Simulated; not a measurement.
Theory: DFT PBE, scalar-relativistic, plane waves, PAW. Settings: cutoff 420 eV, Γ-centred meshes spaced at most about 0.3 Å⁻¹, and about 0.25 Å⁻¹ or finer for metals (2π included), Gaussian smearing. No spin polarisation.

Temperature and zero-point effects are left out.

Two forms of Mg₄Cd were relaxed alike.

A.

```cif
data_structure
_symmetry_space_group_name_H-M 'P-43m'
_symmetry_Int_Tables_number 215
_cell_length_a 5.2310
_cell_length_b 5.2310
_cell_length_c 5.2310
_cell_angle_alpha 90.000
_cell_angle_beta 90.000
_cell_angle_gamma 90.000
_cell_volume 143.14
loop_
_atom_site_label
_atom_site_type_symbol
_atom_site_symmetry_multiplicity
_atom_site_Wyckoff_symbol
_atom_site_fract_x
_atom_site_fract_y
_atom_site_fract_z
_atom_site_occupancy
Mg1 Mg 4 e 0.29715 0.29715 0.29715 1
Cd1 Cd 1 a 0.00000 0.00000 0.00000 1
```

B.

```cif
data_structure
_symmetry_space_group_name_H-M 'Cmmm'
_symmetry_Int_Tables_number 65
_cell_length_a 4.8115
_cell_length_b 10.5311
_cell_length_c 4.8560
_cell_angle_alpha 90.000
_cell_angle_beta 90.000
_cell_angle_gamma 90.000
_cell_volume 246.05
loop_
_atom_site_label
_atom_site_type_symbol
_atom_site_symmetry_multiplicity
_atom_site_Wyckoff_symbol
_atom_site_fract_x
_atom_site_fract_y
_atom_site_fract_z
_atom_site_occupancy
Mg1 Mg 4 i 0.50000 0.84936 0.00000 1
Mg2 Mg 4 j 0.50000 0.65525 0.50000 1
Cd1 Cd 2 c 0.50000 0.00000 0.50000 1
```

Question: Which would you expect to be lower, and how large is the difference?

Answer: B is lower, by 0.30 eV/atom. A has space group P-43m (No. 215), 28.6 Å³/atom and no gap on its mesh; B has space group Cmmm (No. 65), 24.6 Å³/atom and no gap. Counting all near atoms (those within 1.25 times the shortest distance at each site; a plus sign parts nearer from farther groups; a slash parts the counts of unlike sites), A has Mg 1+3, Cd 4 and B has Mg 11/12, Cd 8. The denser one is the lower, and pressure would at first widen the difference. Origin: A, invented; B, invented, then shaken at random and relaxed again. Shaken at random and relaxed again, A falls into B, 0.30 eV/atom lower, so it is a saddle point or a shallow minimum.

Cells without such a test can be saddle points.
